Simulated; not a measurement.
An input:

```yaml
crystal:
  lattice:
    - [-1.6516693071, 1.6516693071, 1.6516693071]
    - [1.6516693071, -1.6516693071, 1.6516693071]
    - [1.6516693071, 1.6516693071, -1.6516693071]
  atoms:
    - { symbol: Ag, position: [0.0, 0.0, 0.0] }
hamiltonian:
  xc: pbe
  pseudopotentials:
    kind: paw
    paw:
      Ag: "pseudopotentials/Ag.paw"
basis:
  ecutwfc: 420
  fft_grid_basis: typed
kpoints:
  mp_grid: { grid: [7, 7, 7], shift: [0, 0, 0] }
magnetization:
  spin_polarized: false
scf:
  occupations: { method: fermi_dirac, width: 0.1 }
```

and its output:

```
Engine: dft, aarch64-unknown-linux-gnu
Pseudopotentials: kind: paw
Pseudopotential: Ag, paw, valence charge 19, recommended cutoff 420 eV (normal) 
Functional definition: PBE
  parameter kappa = 0.804
  parameter beta = 0.06672455060314922
  exchange = pbe_x(kappa = kappa, mu = beta*pi^2/3)
  correlation = pbe_c(beta = beta)
Crystal: 1 atoms, lattice volume = 18.023 Å³
Basis set: ecut = 420 eV, 369 PW (Γ)
Bands: 14, of which v1, the nominal top of the filled ones, is band 10 counted from 1 (9 counted from 0)
Symmetry: 48 space group operations
Space group: Im-3m (ITA 229), of the structure as read, at distance tolerance 2.6e-5 Å
k-points: 20 of 343
Non-local potential: Ag, projectors of the file, l = 0: 3, l = 1: 2, l = 2: 2, l = 3: 1
PAW form: soft (Blöchl's): semilocal exchange-correlation on the pseudo side does not see the compensation charge
PAW one-centre angular grid: Ag, 590 points (default); XC on 64 Gauss nodes
Initial density: superposition of atomic densities (neutral atoms: chi_scale 0, normalization atom), corrected by the library's trained network
Initial wavefunctions: pseudopotential atomic-orbital guess
Functional: x = pbe(κ = 0.804, μ = 0.2195149727645171), c = pbe(β = 0.06672455060314922)
SCF iter   1: F=—  HF=-7590.541005 eV  |F-HF|=—  |Δ(HF+E_count)|=         —  Δρ=8.70e-4  dr2=3.17e-5  ethr=1.77e-3  ⟨swp⟩=4.5  Hψ=1354  notcnv=0
SCF iter   2: F=—  HF=-7590.541205 eV  |F-HF|=—  |Δ(HF+E_count)|=   2.00e-4  Δρ=4.37e-4  dr2=9.04e-6  ethr=1.67e-7  ⟨swp⟩=2.0  Hψ=630  notcnv=0
SCF iter   3: F=—  HF=-7590.541230 eV  |F-HF|=—  |Δ(HF+E_count)|=   2.56e-5  Δρ=1.88e-4  dr2=4.98e-6  ethr=4.76e-8  ⟨swp⟩=2.0  Hψ=387  notcnv=0
iter 4 did not close the SCF: its close was put off for the readings that it lacked (scf_convergence_deferred on its scf_iter line)
SCF iter   4: F=-7590.541229 eV  HF=-7590.541229 eV  |F-HF|=1.49e-8  |Δ(HF+E_count)|=   1.30e-6  Δρ=1.46e-5  dr2=8.89e-9  ethr=2.62e-8  ⟨swp⟩=2.0  Hψ=378  notcnv=0
iter 5 did not close the SCF: its close was put off for the readings that it lacked (scf_convergence_deferred on its scf_iter line)
SCF iter   5: F=-7590.541229 eV  HF=-7590.541229 eV  |F-HF|=1.82e-10  |Δ(HF+E_count)|=   1.32e-8  Δρ=1.52e-6  dr2=1.15e-10  ethr=4.68e-11  ⟨swp⟩=2.0  Hψ=467  notcnv=0
SCF iter   6: F=-7590.541229 eV  HF=-7590.541229 eV  |F-HF|=1.18e-11  |Δ(HF+E_count)|=  1.99e-10  Δρ=3.94e-7  dr2=5.71e-12  ethr=1.00e-12  ⟨swp⟩=1.0  Hψ=729  notcnv=0
SCF 1 converged in 6 iterations: F = -7590.541229 eV  dr2 = 5.71e-12
SCF converged after 6 iterations
Free energy (F): -7590.541229 eV
Harris-Foulkes:  -7590.541229 eV  (|F-HF|=1.18e-11)
Internal energy: -7590.528990 eV  (E = F + TS)
E sigma→0 (E₀):  -7590.535110 eV
Entropy (-TS):   -0.012239 eV (-12.239 meV/atom)
Fermi energy:    16.133156 eV
--- Per-component energies (eV) ---
  E_band       = -254.260583
  E_kinetic    = 526.996369
  E_local      = -2279.807637  (includes V_loc(G=0)·N_el)
  E_nonlocal   = 80.112132
  E_hartree    = 1032.368877
  E_xc         = -184.665481
  E_vxc        = -234.614919  (∫ρ·V_xc dr)
  E_paw        = -3902.108463  (= ΣΔE_a)
  E_vpaw       = -411.684673  (= ΣTr[D̂ρ^β])
  E_aug_tail   = 0.000314  (compensation charges beyond the density's cutoff)
  E_ewald      = -2863.425100
  E_smearing   = -0.012239  (= −TS)
  E_closure    = -0.000000  (closes the sum)
  Σ components = -7590.541229   (vs F -7590.541229, Δ=0.00e0)
```

Launched by

```sh
dft run input.yaml --threads 4 --pin off --max-ram 8192MiB --backend cpu --events-out ev --progress --plain --runs-dir out
```

On 4 threads of Arm Neoverse V2 (shared host) this took about 0.18 s of wall time and 0.37 s of CPU time, with 0.24 GiB at the peak.
